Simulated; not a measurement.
Level of theory: DFT PBE, scalar-relativistic, plane waves, PAW. All cells share a 420 eV cutoff and Γ-centred k meshes spaced about 0.3 Å⁻¹ or finer (0.25 for metals, 2π included). No spin polarisation.

Temperature and zero-point effects are left out.

Two forms of HfHCl3 were relaxed alike.

1.

```xyz
10
Lattice="7.3907 0.0000 0.0000 0.0000 8.2645 0.0000 -1.8028 0.0000 5.8295" Properties=species:S:1:pos:R:3 pbc="T T T"
Hf    5.9196    7.3437    4.3865
Hf    6.8210    0.9207    1.4717
H     0.3624    7.7230    0.4560
H    -0.5390    0.5415    3.3707
Cl    0.7077    6.5846    4.6486
Cl    4.6380    5.4176    4.6363
Cl    5.2171    7.2858    1.9038
Cl    1.6091    1.6799    1.7339
Cl    5.5394    2.8469    1.7215
Cl    4.3157    0.9786    4.8185
```

2.

```xyz
10
Lattice="5.9229 0.0000 0.0000 2.4632 6.7904 0.0000 1.0375 -0.0491 7.9349" Properties=species:S:1:pos:R:3 pbc="T T T"
Hf    2.3123    0.0758    6.8647
Hf    7.1114    6.6655    1.0702
H     8.9818    6.0087    7.2883
H     0.4418    0.7326    0.6466
Cl    4.9635    5.2698    5.1802
Cl    7.3636    1.8818    5.7064
Cl    4.3644    1.4290    7.3988
Cl    2.0600    4.8594    2.2285
Cl    4.4602    1.4715    2.7547
Cl    5.0593    5.3123    0.5362
```

Question: Which is lower in energy, and by how much?

Answer: They are level within the accuracy (under 1 meV/atom apart). Cell 1 has space group Pc (No. 7), 35.6 Å³/atom and a gap of 3.81 eV on its mesh; cell 2 has space group P-1 (No. 2), 31.9 Å³/atom and a gap of 3.34 eV. Counting Cl or H atoms around Hf (for each partner element, those within 1.25 times its shortest distance or 1.15 times the sum of covalent radii, where it is the nearest in units of that sum or under 1.3), cell 1 and cell 2 both have Hf 6. Both come from trial cells of a structure search.

Weakly bound directions are ill-defined at this level, which has no dispersion term (Pc, P-1), and this can change margins and order among such cells. These runs have no spin–orbit coupling, which can matter for Hf. Kohn–Sham gaps at this level usually fall short of measured ones. With hydrogen, zero-point motion can shift such differences by 10 meV/atom or more. With atoms moved at random, cell 1 and cell 2 came back.

Wall-clock times, where recorded: PBE cell relaxation (2 runs, 10 atoms), 66 s to 13 min each on one thread; PBE phonon run, 8.7 min on 3 threads. They ran on Intel Xeon 6975P-C (Granite Rapids). Launch command of the longest: `dft run input.yaml --threads 1 --pin off --max-ram 2560MiB --backend cpu --events-out ev --progress --plain --runs-dir out`. The times give a sense of scale, and aren't a controlled comparison. The hosts were shared with other jobs. The program was a development build.
